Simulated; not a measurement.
# Ag, settings compared

Input:

```yaml
crystal:
  lattice:
    - [0.0, 2.207313, 2.207313]
    - [2.207313, 0.0, 2.207313]
    - [2.207313, 2.207313, 0.0]
  atoms:
    - { symbol: Ag, position: [0.0, 0.0, 0.0] }
  symmetry: { tolerance: 0.0003 }
kpoints:
  mp_grid: { grid: [7, 7, 7], shift: [0, 0, 0] }
magnetization:
  spin_polarized: false
scf:
  occupations: { method: cold, width: 0.0127 }
hamiltonian:
  pseudopotentials: { kind: paw }
  xc: r2scan
basis:
  ecutwfc: 500
output:
  forces: true
  stress: true
  eigenvalues: true
```

The command:

```bash
dft run input.yaml --threads 1 --pin off --max-ram 2560MiB --backend cpu --events-out ev --progress --plain --runs-dir out
```

Origin of the cell: a known structure type with other elements, at an estimated volume, so it need not be a known compound.

Output of this run (shortened):

```
Pseudopotentials: kind: paw
Pseudopotential: Ag, paw, valence charge 19, recommended cutoff 500 eV (meta_gga), Ag.paw
Functional definition: r2SCAN
  exchange = r2scan_x(k0 = k0, k1 = k1, a1 = a1)
  correlation = r2scan_c
Crystal: 1 atoms, lattice volume = 21.509 Å³
Basis set: ecut = 500 eV, 537 PW (Γ), exchange–correlation on 96×96×96 points (64 copies of the dense FFT grid, shifted against one another)
Bands: 14, of which v1, the nominal top of the filled ones, is band 10 counted from 1 (9 counted from 0)
Symmetry: 48 space group operations
Space group: Fm-3m (ITA 225), of the structure as read, at distance tolerance 8.3e-4 Å
k-points: 20 of 343
[… 3 lines left out …]
Initial density: superposition of atomic densities (neutral atoms: chi_scale 0, normalization atom), corrected by the library's trained network
Functional: x = r2scan, c = r2scan; τ floored in thin density (d = 2e-4 eV/Å³)
SCF iter   1: F=—  HF=-7603.784913 eV  Δρ=9.65e-3  dr2=2.04e-2  dr2_τ=8.97e-4
SCF iter   2: F=—  HF=-7603.781752 eV  S|Δr|=    0.00e0  Δρ=6.29e-3  dr2=3.96e-3  dr2_τ=7.75e-4  defer=7
SCF iter   3: F=—  HF=-7603.780737 eV  S|Δr|=    0.00e0  Δρ=2.19e-3  dr2=4.09e-4  dr2_τ=3.51e-5  defer=7
SCF iter   4: F=—  HF=-7603.780650 eV  S|Δr|=    0.00e0  Δρ=2.46e-4  dr2=7.24e-6  dr2_τ=5.65e-7  defer=7
SCF iter   5: F=—  HF=-7603.780662 eV  S|Δr|=    0.00e0  Δρ=1.42e-5  dr2=1.39e-8  dr2_τ=5.48e-9
SCF iter   6: F=-7603.780662 eV  HF=-7603.780662 eV  S|Δr|=    0.00e0  Δρ=2.94e-6  dr2=1.70e-9  dr2_τ=2.10e-10
SCF 1 converged in 6 iterations: F = -7603.780662 eV  dr2 = 1.70e-9
SCF converged after 6 iterations
Stability not checked: this state was not tested for a lower state beside it, because cold or Methfessel-Paxton smearing, or corrected tetrahedra, fill the levels in a way that the test cannot read (fill_not_monotonic; […]
Free energy (F): -7603.780662 eV
Harris-Foulkes:  -7603.780662 eV  (|F-HF|=9.09e-13)
Internal energy: -7603.780537 eV  (E = F + TS)
E sigma→0 (E₀):  -7603.780621 eV
Entropy (-TS):   -0.000126 eV (-0.126 meV/atom)
Fermi energy:    13.354085 eV
--- Per-component energies (eV) ---
  E_band       = -331.996888
  E_kinetic    = 526.038557
  E_local      = -2554.378694  (includes V_loc(G=0)·N_el)
  E_nonlocal   = 82.184375
  E_hartree    = 1142.247537
  E_xc         = -176.852170
  E_vxc        = -260.646535  (∫ρ·V_xc dr)
  E_paw        = -3923.147436  (= ΣΔE_a)
  E_vpaw       = -428.577987  (= ΣTr[D̂ρ^β])
  E_aug_tail   = 0.000065  (compensation charges beyond the density's cutoff)
  E_vtau       = 18.885721  (kinetic-family band-sum trace: ∫τ·v_τ [+ j·A + Jᵃ·Aᵃ] dr)
  E_ewald      = -2699.363460
  E_core_change = -0.509311  (= ΣΔE_core)
  E_smearing   = -0.000126  (= −TS)
  Σ components = -7603.780662   (vs F -7603.780662, Δ=0.00e0)
--- Forces (eV/Å), atoms counted from 1 ---
  atom   1  Ag    -0.000000     0.000000     0.000000
  max |Σ_I F_I| component: 0.0 eV/Å
--- Stress (GPa, compression-positive) ---
      -12.351817      -0.000000      -0.000000
        0.000000     -12.351817      -0.000000
       -0.000000       0.000000     -12.351817
  P = ⅓ Tr σ = -12.3518 GPa (-123.518 kbar)
```

The same input was run again with these changes:

1. `basis.ecutrho_ratio` default → 8
2. `hamiltonian.xc` r2scan → pbe; `accuracy` default → medium
3. `scf.occupations.width` 0.0127 → 0.2
4. `accuracy` default → many; `scf.max_iter` default → 60

```tsv
run	end	SCF iterations	P (GPa)	max force component (eV/Å)	moment (μB)	ΔE(σ→0) (meV/atom)
base	converged	6	-12.35	0.000	–	0
1	converged	6	-12.35	0.000	–	0.00
2	converged	4	-10.32	0.000	–	–
3	converged	6	-12.40	0.000	–	-1.40
4	input refused	0	–	–	–	–
```

Energies are compared only where functional, datasets, charge and starting cell are the same.

Caveats of the base run: no moments, though an odd count or open d shells may carry them; the k mesh is coarse if the cell is a metal.

Run 3: wide smearing.

The base run ran for 0.97 s on 1 thread of AMD EPYC 9R14 (Zen 4), with other jobs on the host, peak memory 0.38 GiB, from the program's own first density.
